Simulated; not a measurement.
Level of theory: DFT PBE, scalar-relativistic, plane waves, PAW. Cutoff 420 eV, Γ-centred meshes of about 0.25 Å⁻¹ or finer for metals and 0.3 Å⁻¹ for insulators (2π included), Gaussian smearing. No spin polarisation.

These are static total energies at zero pressure.

Two forms of Mg₅Te₂ were relaxed alike.

A.

```
Mg Te
1.0
     3.03541    1.75250    5.72763
    -3.03541    1.75250    5.72763
     0.00000   -3.50499    5.72763
Mg Te
5 2
Cartesian
  1.5423 -0.8904 6.2328
  -1.5423 -0.8904 6.2328
  0.0000 1.7809 6.2328
  0.0000 0.0000 9.0646
  0.0000 0.0000 14.6674
  0.0000 0.0000 3.8664
  0.0000 0.0000 0.3093
```

B.

```
Mg Te
1.0
     4.43124    0.00000    0.00000
     0.00000    4.43124    0.00000
     0.00000    0.00000    9.27010
Mg Te
5 2
Direct
  0.00000 0.50000 0.73360
  0.50000 0.00000 0.73360
  0.00000 0.50000 0.26640
  0.50000 0.00000 0.26640
  0.00000 0.00000 0.00000
  0.50000 0.50000 0.00000
  0.50000 0.50000 0.50000
```

Task: Which would you expect to be lower, and how large is the difference?

Result: They are level within the accuracy (1 meV/atom apart, with A the lower in these runs). A has space group R3m (No. 160), 26.1 Å³/atom and no gap on its mesh; B has space group P4/mmm (No. 123), 26.0 Å³/atom and no gap. Counting Mg atoms around Te (those within 1.25 times the shortest such distance or 1.15 times the sum of covalent radii; a plus sign parts nearer from farther groups; a slash parts the counts of unlike sites), A has Te 7/3+6 and B has Te 8/12. Both come from trial cells of a structure search, whose lowest cell (P-1, 27.6 Å³/atom) lies 83 meV/atom below the lower of the two.

The k mesh leaves some 4 meV/atom of noise in the energy of each metallic cell. Spin–orbit coupling, which can matter for Te, is left out. Cells relaxed within their symmetry can be saddle points. Some structure types and database cells were kept out of the candidates from the start, so a known form may be missing.

The two cells are effectively degenerate, so the calculation gives no preference between A and B. Both contain more Mg valence electrons than Te needs to fill its p shell. The surplus probably occupies delocalised, largely Mg-derived states, consistent with the absence of a gap. Ionic attraction and metallic bonding of this kind are only weakly directional, which suggests how quite different Te environments can cost nearly the same energy at almost equal volume.

That tolerance has limits, since the P-1 cell is clearly lower despite being less dense. Compact packing alone therefore does not decide the order, and a less symmetric arrangement may reconcile short Mg–Te contacts with Mg–Mg bonding better. Neither A nor B is a candidate ground state. The familiar compound of this system is the electron-balanced MgTe, and without a comparison against MgTe plus elemental Mg the energies do not show that any Mg₅Te₂ phase would resist decomposition.

Time and hardware: 3 of the runs behind this (PBE cell relaxation; inputs of 7 to 14 atoms) needed 2 to 4.2 min of wall time each, on 1 to 4 threads of Intel Xeon at 2.7 GHz. Launch command of the longest: `dft run input.yaml --threads 4 --pin off --max-ram 10240MiB --backend cpu --events-out ev --progress --plain --runs-dir out`. The hosts were shared with other jobs. The program was a development build.
